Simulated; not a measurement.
The elements of this relaxed trial crystal are hidden behind letters.

```
lattice vectors (Å)
   2.5561    1.4758    4.4672
  -2.5561    1.4758    4.4672
   0.0000   -2.9515    4.4672
fractional positions
X 0.4499 0.0798 0.7327
X 0.0798 0.7327 0.4499
X 0.2673 0.5501 0.9202
X 0.9202 0.2673 0.5501
X 0.5501 0.9202 0.2673
X 0.7327 0.4499 0.0798
Z 0.0000 0.0000 0.0000
```

These are results of DFT PBE, scalar-relativistic, plane waves, PAW, not measurements. Cutoff 420 eV, Γ-centred 6×6×6 mesh (7-atom cell), Gaussian smearing of 0.10 eV, no spin polarisation.

| Property | Result |
| --- | --- |
| Space group | R-3 (No. 148) |
| Conventional cell | a = 5.112 Å, c = 13.402 Å |
| Volume per atom | 14.44 Å³ |
| Density | 6.71 g/cm³ |
| Energy over the elements | −0.19 eV/atom |
| Gap on the 6×6×6 mesh of the 7-atom cell | 0 eV (a metal) |

Energies are uncorrected and count from the elements' standard states at the same level.

Task: X is a d-block element of period 4 and Z is a p-block element of period 2. Which elements are they?

Result: X = Zn, Z = O, so the formula is Zn6O. Density times volume gives a mean mass of 6.71 × 14.44/1.6605 = 58.4 u per atom, and this set has 58.3 u. Among the elements that the hints allow, noble gases aside, only these give it. Zn has 1 O at 2.18 Å, 10 Zn at 2.70–2.98 Å and 2 Zn at 3.18 Å; around O lie 6 Zn at 2.18 Å.

Symmetry constrained the relaxation, so the result can be a saddle point. Another cell of the same search, in P3m1, lies 100 meV/atom lower, so this cell isn't the stable form at this level.

Wall times with 7 atoms in the input, where recorded: PBE single point (2 runs), 50 to 51 s each; PBE cell relaxation (3 runs), 35 s to 3.9 min each. They ran on one thread of Arm Neoverse V2. Launch command: `dft run input.yaml --threads 1 --pin off --max-ram 2560MiB --backend cpu --events-out ev --progress --plain --runs-dir out`. Each time covers all that its run computed. The hosts were shared with other jobs. The program was a development build.
